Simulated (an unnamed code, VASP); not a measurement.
## Cr2CdS4: VASP beside the unnamed code

Aim: how closely do two programs agree when they are given the same cell, functional and k mesh? The cell is taken from a series of VASP runs on this material, whose earlier steps may have relaxed, scaled or displaced it; both programs get it as it stands. Valence electrons are named where the data sets of a main pair hold unlike numbers.

Method: plane waves, with VASP 6.6.1 beside it; PBEsol, LDA and r2SCAN, in the unnamed code.

## (1) Starting point

It takes space group Fd-3m (No. 227, cubic). The conventional cell has a = 10.217 Å, b = 10.217 Å, c = 10.217 Å, α = 90.00°, β = 90.00°, γ = 90.00°. Nearest to Cd lie 4 S at 2.47 Å. Nearest to Cr lie 6 S at 2.42 Å. Nearest to S lie 3 Cr at 2.42 Å and 1 Cd at 2.47 Å. Farther neighbours and most contacts between anions are not listed.

Structure file:

```cif
data_structure
_symmetry_space_group_name_H-M 'P 1'
_symmetry_Int_Tables_number 1
_cell_length_a 7.2248
_cell_length_b 7.2248
_cell_length_c 7.2248
_cell_angle_alpha 60.000
_cell_angle_beta 60.000
_cell_angle_gamma 60.000
_cell_volume 266.66
loop_
_atom_site_label
_atom_site_type_symbol
_atom_site_fract_x
_atom_site_fract_y
_atom_site_fract_z
_atom_site_occupancy
Cd1 Cd 0.75000 0.75000 0.75000 1
Cd2 Cd 0.50000 0.50000 0.50000 1
Cr3 Cr 0.12500 0.62500 0.12500 1
Cr4 Cr 0.12500 0.12500 0.62500 1
Cr5 Cr 0.62500 0.12500 0.12500 1
Cr6 Cr 0.12500 0.12500 0.12500 1
S7 S 0.36070 0.36070 0.91790 1
S8 S 0.88930 0.33210 0.88930 1
S9 S 0.36070 0.36070 0.36070 1
S10 S 0.33210 0.88930 0.88930 1
S11 S 0.36070 0.91790 0.36070 1
S12 S 0.88930 0.88930 0.33210 1
S13 S 0.91790 0.36070 0.36070 1
S14 S 0.88930 0.88930 0.88930 1
```

## (2) the unnamed code: single point, PBEsol

The unnamed code runs on its default PAW (the set named soft_2) files.

With cell and atoms fixed, the geometry can't cause a difference; cores, projectors, grids and the points listed under the comparison can.

input.yaml

```yaml
crystal:
  lattice:
    - [0.0, 5.1087, 5.1087]
    - [5.1087, 0.0, 5.1087]
    - [5.1087, 5.1087, 0.0]
  atoms:
    - { symbol: Cd, position: [0.75, 0.75, 0.75] }
    - { symbol: Cd, position: [0.5, 0.5, 0.5] }
    - { symbol: Cr, position: [0.125, 0.625, 0.125], spin: 3.0 }
    - { symbol: Cr, position: [0.125, 0.125, 0.625], spin: 3.0 }
    - { symbol: Cr, position: [0.625, 0.125, 0.125], spin: 3.0 }
    - { symbol: Cr, position: [0.125, 0.125, 0.125], spin: 3.0 }
    - { symbol: S, position: [0.3607, 0.3607, 0.9179] }
    - { symbol: S, position: [0.8893, 0.3321, 0.8893] }
    - { symbol: S, position: [0.3607, 0.3607, 0.3607] }
    - { symbol: S, position: [0.3321, 0.8893, 0.8893] }
    - { symbol: S, position: [0.3607, 0.9179, 0.3607] }
    - { symbol: S, position: [0.8893, 0.8893, 0.3321] }
    - { symbol: S, position: [0.9179, 0.3607, 0.3607] }
    - { symbol: S, position: [0.8893, 0.8893, 0.8893] }
hamiltonian:
  xc: pbesol
  pseudopotentials: { kind: paw }
magnetization:
  spin_polarized: true
kpoints:
  mp_grid: { grid: [4, 4, 4] }
scf:
  occupations: { method: gaussian, width: 0.03 }
  n_extra_bands: 15
output:
  forces: true
  stress: true
  eigenvalues: true
  write_density: true
  write_potential: true
  elf: true
  volumetric_format: npy
```

Run with:

```bash
dft run input.yaml --threads 4 --pin off --max-ram 9216MiB --backend cpu --events-out ev --progress --plain --runs-dir out
```

Numbers of over 12 decimals in the logs are rounded to 6 here.

The log of the run:

```text
Warning: the band count 87 (scf.n_extra_bands) hosts the net moment |M| = 12.0000 μB (N_el = 144) but caps the reachable moment at 2·n_bands − N_el = 30.0000 μB, below the 94 bands that the automatic rule leaves for it — a moment growing past the seed, or the majority channel's smearing tail, pins there with fewer empty majority states than that count leaves; raise or omit scf.n_extra_bands unless the cap is intended
scf.n_extra_bands = 15 over 72 filled bands (N_el = 144.0): the run solves 87 bands
Engine: dft, aarch64-unknown-linux-gnu
Pseudopotentials: kind: paw
Pseudopotential: Cd, paw, valence charge 20, recommended cutoff 420 eV (normal), Cd.paw
Pseudopotential: Cr, paw, valence charge 14, recommended cutoff 420 eV (normal), Cr.paw
Pseudopotential: S, paw, valence charge 6, recommended cutoff 420 eV (normal), S.paw
Functional definition: PBEsol
  exchange = pbesol_x
  correlation = pbesol_c
Crystal: 14 atoms, lattice volume = 266.662 Å³
Basis set: ecut = 420 eV, 5161 PW (Γ), exchange–correlation on 100×100×100 points (8 copies of the dense FFT grid, shifted against one another)
Bands: 87, of which v1, the nominal top of the filled ones, is band 72 counted from 1 (71 counted from 0)
Symmetry: 48 space group operations
Space group: Fd-3m (ITA 227), of the structure as read, at distance tolerance 6.4e-5 Å
Magnetic group: BNS 227.128 (UNI 1630), of the structure as read, at distance tolerance 6.4e-5 Å
k-points: 8 of 64
Non-local potential: Cd, projectors of the file, l = 0: 3, l = 1: 2, l = 2: 2, l = 3: 1
Non-local potential: Cr, projectors of the file, l = 0: 3, l = 1: 2, l = 2: 3, l = 3: 1
Non-local potential: S, projectors of the file, l = 0: 2, l = 1: 2, l = 2: 2
PAW form: soft (Blöchl's): semilocal exchange-correlation on the pseudo side does not see the compensation charge
PAW frozen core: Cd, regenerated for the run's functional, and the local potential with it (the file was generated under x = pbe(κ = 0.804, μ = 0.219515), c = pbe(β = 0.066725))
PAW frozen core: Cr, regenerated for the run's functional, and the local potential with it (the file was generated under x = pbe(κ = 0.804, μ = 0.219515), c = pbe(β = 0.066725))
PAW frozen core: S, regenerated for the run's functional, and the local potential with it (the file was generated under x = pbe(κ = 0.804, μ = 0.219515), c = pbe(β = 0.066725))
PAW one-centre angular grid: Cd, 590 points (default); XC on 64 Gauss nodes
PAW one-centre angular grid: Cr, 590 points (default); XC on 64 Gauss nodes
PAW one-centre angular grid: S, 110 points (default); XC on 64 Gauss nodes
Initial density: superposition of atomic densities (chi_scale 0.1, normalization cell, long waves kept (reshape's long-wave potential 0.03 eV rms))
Starting moments: Σ|m| = 12 μB on 4 of 14 sites
Initial wavefunctions: pseudopotential atomic-orbital guess
Functional: x = pbesol(κ = 0.804, μ = 0.123457), c = pbesol(β = 0.046)
SCF iter   1: F=—  HF=-36855.188185 eV  |F-HF|=—  |Δ(HF+E_count)|=         —  Δρ=3.39e-2 (↑2.95e-2 ↓3.39e-2)  dr2=6.66e0  dr2_m=6.98e-1  M=11.979 μB ∫|m|=12.715 μB  β_m=0.30  ethr=3.10e-3  ⟨swp⟩=6.2  Hψ=5177  notcnv=0
Mixer restart at iter 1: flushing history
preconditioner: auto → Resta (q_TF=auto, 2.462 Å⁻¹)  ε∞=8.7  [insulator: Δε(μ)=0.476 eV  Ē_g=8.017 eV  σ=0.030 eV  W_gap=0.66  n_scr=64 (ndim 8)  ℏωp=22.3 eV  f_vac=0.001  D(μ)=1.20/eV (n_scr^D=0)  ε∞_Penn≈8.7]
spin=Collinear: Resta preconditioning applied to the charge; magnetization (m = ρ↑ − ρ↓) channel mixes plain (no charge-response kernel on spin).
SCF iter   2: F=—  HF=-36854.316395 eV  |F-HF|=—  |Δ(HF+E_count)|=   8.72e-1  Δρ=2.26e-2 (↑2.01e-2 ↓2.26e-2)  dr2=1.94e0  dr2_m=5.94e-1  M=12.000 μB ∫|m|=12.972 μB  β_m=0.49  ethr=3.10e-3  ⟨swp⟩=2.2  Hψ=2109  notcnv=0  defer=70
SCF iter   3: F=—  HF=-36853.826889 eV  |F-HF|=—  |Δ(HF+E_count)|=   4.90e-1  Δρ=8.86e-3 (↑7.78e-3 ↓8.86e-3)  dr2=3.28e-1  dr2_m=9.29e-2  M=12.000 μB ∫|m|=13.176 μB  β_m=0.59  ethr=1.35e-3  ⟨swp⟩=2.6  Hψ=2159  notcnv=0  defer=71
SCF iter   4: F=—  HF=-36853.775270 eV  |F-HF|=—  |Δ(HF+E_count)|=   5.16e-2  Δρ=1.56e-3 (↑1.56e-3 ↓1.08e-3)  dr2=2.35e-2  dr2_m=8.34e-4  M=12.000 μB ∫|m|=13.310 μB  β_m=0.68  ethr=2.28e-4  ⟨swp⟩=2.1  Hψ=2215  notcnv=0  defer=71
SCF iter   5: F=—  HF=-36853.774862 eV  |F-HF|=—  |Δ(HF+E_count)|=         —  Δρ=5.47e-4 (↑5.47e-4 ↓5.40e-4)  dr2=6.18e-3  dr2_m=1.79e-5  M=12.000 μB ∫|m|=13.313 μB  β_m=0.68  ethr=1.63e-5  ⟨swp⟩=2.2  Hψ=1788  notcnv=0  defer=71
Mixer restart at iter 5: flushing history
SCF iter   6: F=—  HF=-36853.776720 eV  |F-HF|=—  |Δ(HF+E_count)|=   1.86e-3  Δρ=3.37e-4 (↑3.37e-4 ↓3.34e-4)  dr2=2.67e-3  dr2_m=4.31e-6  M=12.000 μB ∫|m|=13.314 μB  β_m=0.83  ethr=4.29e-6  ⟨swp⟩=1.0  Hψ=1392  notcnv=0  defer=71
SCF iter   7: F=—  HF=-36853.778198 eV  |F-HF|=—  |Δ(HF+E_count)|=   1.48e-3  Δρ=2.98e-4 (↑2.98e-4 ↓1.57e-4)  dr2=3.94e-4  dr2_m=2.44e-5  M=12.000 μB ∫|m|=13.310 μB  β_m=0.72  ethr=1.86e-6  ⟨swp⟩=2.0  Hψ=2032  notcnv=0  defer=71
SCF iter   8: F=—  HF=-36853.778257 eV  |F-HF|=—  |Δ(HF+E_count)|=   5.99e-5  Δρ=3.97e-5 (↑3.97e-5 ↓3.68e-5)  dr2=1.60e-5  dr2_m=4.23e-7  M=12.000 μB ∫|m|=13.312 μB  β_m=0.77  ethr=2.74e-7  ⟨swp⟩=2.0  Hψ=2341  notcnv=0  defer=71
SCF iter   9: F=—  HF=-36853.778312 eV  |F-HF|=—  |Δ(HF+E_count)|=   5.44e-5  Δρ=4.38e-5 (↑4.38e-5 ↓2.49e-5)  dr2=1.34e-5  dr2_m=2.91e-7  M=12.000 μB ∫|m|=13.312 μB  β_m=0.78  ethr=1.11e-8  ⟨swp⟩=2.0  Hψ=2416  notcnv=0  defer=71
SCF iter  10: F=—  HF=-36853.778318 eV  |F-HF|=—  |Δ(HF+E_count)|=   6.02e-6  Δρ=1.19e-5 (↑1.19e-5 ↓7.48e-6)  dr2=5.09e-7  dr2_m=1.09e-7  M=12.000 μB ∫|m|=13.312 μB  β_m=0.89  ethr=9.31e-9  ⟨swp⟩=2.4  Hψ=2381  notcnv=0  defer=71
SCF iter  11: F=—  HF=-36853.778318 eV  |F-HF|=—  |Δ(HF+E_count)|=   5.71e-7  Δρ=6.14e-6 (↑6.14e-6 ↓3.11e-6)  dr2=2.26e-7  dr2_m=7.22e-9  M=12.000 μB ∫|m|=13.312 μB  β_m=0.94  ethr=3.53e-10  ⟨swp⟩=2.0  Hψ=2096  notcnv=0  defer=71
SCF iter  12: F=—  HF=-36853.778319 eV  |F-HF|=—  |Δ(HF+E_count)|=   8.78e-8  Δρ=6.50e-7 (↑6.50e-7 ↓6.43e-7)  dr2=5.75e-9  dr2_m=1.32e-11  M=12.000 μB ∫|m|=13.312 μB  β_m=0.97  ethr=1.57e-10  ⟨swp⟩=2.1  Hψ=1927  notcnv=0  defer=71
SCF iter  13: F=-36853.778319 eV  HF=-36853.778319 eV  |F-HF|=3.10e-9  |Δ(HF+E_count)|=   9.08e-9  Δρ=6.62e-7 (↑6.62e-7 ↓3.96e-7)  dr2=3.65e-9  dr2_m=5.09e-11  M=12.000 μB ∫|m|=13.312 μB  ethr=4.00e-12  ⟨swp⟩=9.7  Hψ=8146  notcnv=0
SCF 1 converged in 13 iterations: F = -36853.778319 eV  dr2 = 3.65e-9
  greatest PAW one-centre occupation: 1.000 electrons in one spin orbital (limit 2), on the Cd atom at site 1 (counted from 0), in its partial waves of l = 0
SCF converged after 13 iterations
Magnetization: 12.0000 μB (78.0000 up, 66.0000 down)
Absolute magnetization: 13.3169 μB (∫|ρ↑−ρ↓|, with the PAW one-centre terms)
Spin contamination: 0.2515 ħ² per cell (⟨S²⟩ above its minimum at these occupations)
Per-site moments (μB) at R_I (Å): [(0.014109, 1.016895), (0.014109, 1.016895), (2.707720, 0.997049), (2.707720, 0.997049), (2.707720, 0.997049), (2.707720, 0.997049), (-0.054653, 0.997049), (-0.054653, 0.997049), (-0.054653, 0.997049), (-0.054653, 0.997049), (-0.054653, 0.997049), (-0.054653, 0.997049), (-0.054653, 0.997049), (-0.054653, 0.997049)]
Free energy (F): -36853.778319 eV
Harris-Foulkes:  -36853.778319 eV  (|F-HF|=3.10e-9)
Internal energy: -36853.778319 eV  (E = F + TS)
E sigma→0 (E₀):  -36853.778319 eV
Fermi energy:    8.859846 eV
--- Per-component energies (eV) ---
  E_band       = -2023.017424
  E_kinetic    = 3228.648407
  E_local      = -16190.506224  (includes V_loc(G=0)·N_el)
  E_nonlocal   = 631.948805
  E_hartree    = 7116.568143
  E_xc         = -1670.608000
  E_vxc        = -1846.380476  (∫ρ·V_xc dr)
  E_paw        = -17376.145075  (= ΣΔE_a)
  E_vpaw       = -2079.872389  (= ΣTr[D̂ρ^β])
  E_aug_tail   = 0.001557  (compensation charges beyond the density's cutoff)
  E_ewald      = -12595.505444
  E_core_change = 1.819512  (= ΣΔE_core)
  E_smearing   = -0.000000  (= −TS)
  E_closure    = 0.000000  (closes the sum)
  Σ components = -36853.778319   (vs F -36853.778319, Δ=0.00e0)
--- Forces (eV/Å), atoms counted from 1 ---
  atom   1  Cd    -0.00000000    -0.00000000    -0.00000000
  atom   2  Cd    -0.00000000    -0.00000000     0.00000000
  atom   3  Cr     0.00000000    -0.00000000     0.00000000
  atom   4  Cr     0.00000000    -0.00000000     0.00000000
  atom   5  Cr     0.00000000    -0.00000000    -0.00000000
  atom   6  Cr     0.00000000     0.00000000    -0.00000000
  atom   7  S      0.31048158     0.31048158    -0.31048158
  atom   8  S     -0.31048158     0.31048158    -0.31048158
  atom   9  S     -0.31048158    -0.31048158    -0.31048158
  atom  10  S      0.31048158    -0.31048158    -0.31048158
  atom  11  S      0.31048158    -0.31048158     0.31048158
  atom  12  S     -0.31048158    -0.31048158     0.31048158
  atom  13  S     -0.31048158     0.31048158     0.31048158
  atom  14  S      0.31048158     0.31048158     0.31048158
  max |Σ_I F_I| component: 9.44e-16 eV/Å
--- Stress (GPa, compression-positive) ---
       -2.214966       0.000000      -0.000000
       -0.000000      -2.214966      -0.000000
        0.000000       0.000000      -2.214966
  P = ⅓ Tr σ = -2.2150 GPa (-22.150 kbar)
--- Band table (eV; the first three rows and the last of 16) ---
  k-point 0 ↑: bands = [... 68 lower, 7.7056, 7.9251, 7.9251, 7.9251, 8.0318, 8.0318, 8.0318, 8.3505, ... 11 higher]
  k-point 1 ↑: bands = [... 68 lower, 7.6502, 7.9246, 7.9810, 7.9810, 8.0309, 8.0309, 8.0431, 8.2897, ... 11 higher]
  k-point 2 ↑: bands = [... 68 lower, 7.7469, 7.9239, 7.9572, 7.9572, 8.0420, 8.2661, 8.2661, 8.2934, ... 11 higher]
  k-point 7 ↓: bands = [... 68 lower, 10.3847, 10.3847, 10.6880, 10.6880, 10.8117, 10.8117, 10.9979, 10.9979, ... 11 higher]
```

Wall time 14 s (4 threads of Arm Neoverse V1, shared host); peak memory 1.1 GiB; 55 s of CPU time.

The column dr2 measures how far the density is from self-consistency, as an energy; F and HF (Harris–Foulkes) agree once it is small.

The run ends at a pressure of -2.21 GPa, with forces up to 0.54 eV/Å.

(Continued in part 2 of 4.)

[Lines on the potential files, build, host, timing and source positions are cut from VASP's logs without a mark.]

[Logs are printed without paths, hosts, clocks, repeated set-up lines and the standing remarks that a program may print on its own settings, such as how far it seeks lower states.]

[Hosts, paths, dates, database ids (printed as entryN), source tags and the programs' standing remarks are cut or masked in the printed files.]

[VASP runs that did not converge can be left out without a line of their own.]
